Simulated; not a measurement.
# Pressure against volume in KZnI3

The structure comes from a generated guess, relaxed at this level; another structure or a mixture of phases may lie lower.

These are results of an electronic-structure code, DFT PBE, scalar-relativistic, plane waves, PAW, not measurements. Plane waves to 420 eV, a 6×6×6 mesh through Γ for the 5-atom cell and 0.02 eV Gaussian smearing; no spin polarisation.

```
K Zn I
1.0
     3.98667    2.30171    4.82883
    -3.98667    2.30171    4.82883
     0.00000   -4.60341    4.82883
K Zn I
1 1 3
Direct
  0.99442 0.99442 0.99442
  0.49378 0.49378 0.49378
  0.49513 0.81182 0.17375
  0.17375 0.49513 0.81182
  0.81182 0.17375 0.49513
```

The cell was set to several volumes, with shape and atoms relaxed at each where symmetry leaves them free. Pressure is positive in compression, and energies count from the lowest row.

```tsv
row	V (Å³/atom)	P (GPa)	ΔE (meV/atom)	gap on mesh (eV)
1	46.791	1.08	18.6	3.23
2	48.387	0.72	9.7	3.23
3	49.982	?	?	?
4	51.577	0.19	0.9	3.23
5	53.172	0.00	0.0	3.23
6	54.767	-0.16	0.8	3.22
7	56.362	-0.29	3.0	3.22
8	58.489	-0.41	7.7	3.23
```

Question: Find B = −V·ΔP/ΔV from rows 4 and 6 and from rows 1 and 2, and from the two its slope B′ and its value B0 at zero pressure.

Answer: Rows 4 and 6 give −(51.577 + 54.767)/2 × (-0.16 − (0.19))/(54.767 − 51.577) = 5.8 GPa at a mean pressure of 0.01 GPa. Rows 1 and 2 give −(46.791 + 48.387)/2 × (0.72 − (1.08))/(48.387 − 46.791) = 10.7 GPa at a mean pressure of 0.90 GPa. So B′ = (10.7 − 5.8)/(0.90 − (0.01)) = 5.51 and B0 = 5.8 − 5.51 × (0.01) = 5.7 GPa. A third-order Birch–Murnaghan fit to all the energies gives B0 = 5.8 GPa and B′ = 6.0.

Question: Estimate the pressure and energy of row 3.

Answer: From row 5, V0 = 53.172 × (1 + (0.00)/5.7) = 53.172 Å³/atom. Murnaghan's form P = (B0/B′)·[(V0/V)^B′ − 1] gives (5.7/5.51) × [(53.172/49.982)^5.51 − 1] = 0.42 GPa; the computed pressure is 0.43 GPa, so the estimate is off by -0.01 GPa. The work of compression from row 4, with the mean of the two pressures, gives ΔE = 0.9 + (0.42 + 0.19)/2 × (51.577 − 49.982)/160.2 × 1000 = 3.9 meV/atom (1 eV/Å³ = 160.2 GPa); the computed value is 4.0 meV/atom.

Question: Fit the gap against pressure through the other rows and estimate it at the computed pressure of row 3.

Answer: Over the 7 rows the mean pressure is 0.1614 GPa and the mean gap is 3.227 eV. The sums of products of deviations are S_xx = 1.816 and S_xy = 0.007729, so the slope is 0.007729/1.816 = 0.004256 (r = 0.48, rms misfit 0.00 eV). At 0.43 GPa the line gives 3.227 + (0.004256) × (0.43 − 0.1614) = 3.23 eV. The computed value is 3.23 eV, so the line is off by 0.00 eV, no more than the largest miss among the fitted rows (0.01 eV). The rows follow a line poorly: the gap bends, or the lowest transition changes along the series.

These runs have no spin–orbit coupling, which can matter for I. Kohn–Sham gaps at this level usually fall short of measured ones. The missing spin–orbit coupling can work the other way here. All volumes keep the k mesh of the relaxed cell. A later test with randomly moved atoms came back to the same energy, though modes that don't fit the test's cell weren't probed.

Wall-clock times with 5 atoms in the input, where recorded: PBE fixed-volume relaxation (7 runs), 2.5 to 4.3 min each; PBE cell relaxation (2 runs), 44 s to 9.2 min each. They ran on one thread of Arm Neoverse V2. Launch command: `dft run input.yaml --threads 1 --pin off --max-ram 2560MiB --backend cpu --events-out ev --progress --plain --runs-dir out`. This isn't a like-for-like benchmark. The hosts were shared with other jobs. The program was a development build.
